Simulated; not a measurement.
Computed with DFT PBE, scalar-relativistic, plane waves, PAW. All cells share a 420 eV cutoff and Γ-centred k meshes spaced about 0.3 Å⁻¹ or finer (0.25 for metals, 2π included). Collinear spin where magnetic atoms keep a moment.

These are static total energies at zero pressure.

Compare these two cells of VCrO4, each relaxed at this level.

A. (ferromagnetic moments up to 1.9 μB)

```yaml
crystal:
  lattice:
    - [3.17708, -3.21316, 0.00000]
    - [3.17708, 3.21316, 0.00000]
    - [0.00000, 0.00000, 2.87777]
  atoms:
    - { symbol: V, position: [0.00000, 0.00000, 0.00000] }
    - { symbol: Cr, position: [0.50000, 0.50000, 0.50000] }
    - { symbol: O, position: [0.19725, 0.80275, 0.50000] }
    - { symbol: O, position: [0.80275, 0.19725, 0.50000] }
    - { symbol: O, position: [0.30061, 0.30061, 0.00000] }
    - { symbol: O, position: [0.69939, 0.69939, 0.00000] }
```

B. (ferromagnetic moments up to 2.0 μB)

```yaml
crystal:
  lattice:
    - [5.84561, 0.00000, 0.00000]
    - [-2.92280, 5.06245, 0.00000]
    - [0.00000, 0.00000, 5.90800]
  atoms:
    - { symbol: V, position: [0.00000, 0.00000, 0.64682] }
    - { symbol: Cr, position: [0.00000, 0.00000, 0.25651] }
    - { symbol: O, position: [0.75765, 0.00000, 0.47457] }
    - { symbol: O, position: [0.00000, 0.75765, 0.47457] }
    - { symbol: O, position: [0.24235, 0.24235, 0.47457] }
    - { symbol: O, position: [0.00000, 0.00000, 0.94913] }
```

Question: Which form is favoured at zero pressure, and by what margin per atom?

Answer: A is lower, by 0.53 eV/atom. A has V and Cr ordered on rutile sites, space group Cmmm (No. 65), 9.8 Å³/atom and no gap on its mesh; B has space group P31m (No. 157), 29.1 Å³/atom and a gap of 0.69 eV. Counting O atoms around Cr and V (those within 1.25 times the shortest such distance or 1.15 times the sum of covalent radii), A has V 6, Cr 6 and B has V 4, Cr 4. Both come from trial cells of a structure search. The part of the Crystallography Open Database at hand lists VCrO4 in space groups No. 12, 63; no cell shown has one of them.

No dispersion correction is applied, so the spacing and binding between layers, chains or molecules are poorly described (P31m), and this can change margins and order among such cells. Kohn–Sham gaps at this level usually fall short of measured ones. No Hubbard U is applied to the open shell of Cr and V. The magnetic state reached may not be the lowest. In such compounds a missing gap is often an artefact of a semilocal functional without U, since the open shell pins the Fermi level. With atoms moved at random, A (by 8 meV/atom) fell into a lower structure. B had no clear such test and can be a saddle point. Some candidate types were left out of the draw beforehand, so a known form may be missing.

Wall-clock times, where recorded: PBE cell relaxation (2 runs, 6 atoms), 78 s to 2.5 min each on one thread; PBE phonon run, 5.1 min on 3 threads. They ran on Arm Neoverse V2. Launch command of the longest: `dft run input.yaml --threads 3 --pin off --max-ram 7680MiB --backend cpu --events-out ev --progress --plain --runs-dir out`. This isn't a like-for-like benchmark. The hosts were shared, and the program was a development build.
